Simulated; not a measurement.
Cu Kα1 powder pattern (kinematic, no thermal factors).
2θ (°) (relative intensity): 21.80 (77), 21.81 (69), 27.52 (88), 28.36 (100), 33.50 (8), 33.53 (12), 34.69 (28), 34.71 (25), 38.05 (43), 39.93 (36), 44.45 (8), 44.47 (6), 45.39 (19), 46.49 (10), 46.49 (7), 47.58 (4), 47.62 (2), 48.13 (14), 52.43 (7), 52.45 (6), 53.40 (4), 53.45 (20), 54.39 (11), 54.40 (11), 56.32 (4), 56.36 (4), 62.47 (4), 62.48 (2), 64.70 (4), 65.91 (1), 65.99 (1), 67.43 (9), 67.50 (1), 68.00 (3), 68.04 (3), 68.30 (5), 68.32 (6), 69.13 (4), 69.17 (5), 69.27 (7), 69.29 (5), 73.08 (1), 73.11 (1), 73.20 (2), 73.25 (2), 75.54 (9), 77.56 (2), 77.63 (3), 77.96 (3), 77.97 (6), 81.38 (7), 81.73 (3), 81.79 (3), 81.80 (9), 84.12 (6), 84.14 (3), 86.13 (4), 86.35 (5), 87.07 (2), 87.10 (2), 87.87 (3), 87.93 (2), 88.29 (6), 89.16 (5), 89.20 (4), 89.44 (2)

The pattern is computed from a structure relaxed with DFT PBE, scalar-relativistic, plane waves, PAW. No spin polarisation. Its elements are Be, H.

**Question.** Give the structure.

**Answer.** BeH₂.
Space group C2 (No. 5). a = 6.477 Å, b = 6.290 Å, c = 5.726 Å, α = 90.00°, β = 124.39°, γ = 90.00°
| atom | site | symmetry | x | y | z |
| --- | --- | --- | --- | --- | --- |
| Be | 4c | 1 | 0.7079 | 0.9432 | 0.7453 |
| Be | 4c | 1 | 0.9054 | 0.0517 | 0.2516 |
| H | 2b | 2 | 0.0000 | 0.5398 | 0.5000 |
| H | 4c | 1 | 0.1984 | 0.4583 | 0.9920 |
| H | 4c | 1 | 0.8837 | 0.0939 | 0.7582 |
| H | 4c | 1 | 0.7354 | 0.7207 | 0.7190 |
| H | 2b | 2 | 0.0000 | 0.9174 | 0.5000 |

A pattern alone doesn't exclude other cells with like lines; this is the one computed.

The structure comes from a generated guess; another structure or a mixture of phases may lie lower.

Wall times with 12 atoms in the input, where recorded: PBE cell relaxation, 12 s; PBE single point, 18 s. They ran on 4 threads of Arm Neoverse V2. Launch command: `dft run input.yaml --threads 4 --pin off --max-ram 8192MiB --backend cpu --events-out ev --progress --plain --runs-dir out`. The times give a sense of scale, and aren't a controlled comparison. The hosts were shared, so the times are rough. The program was a development build.
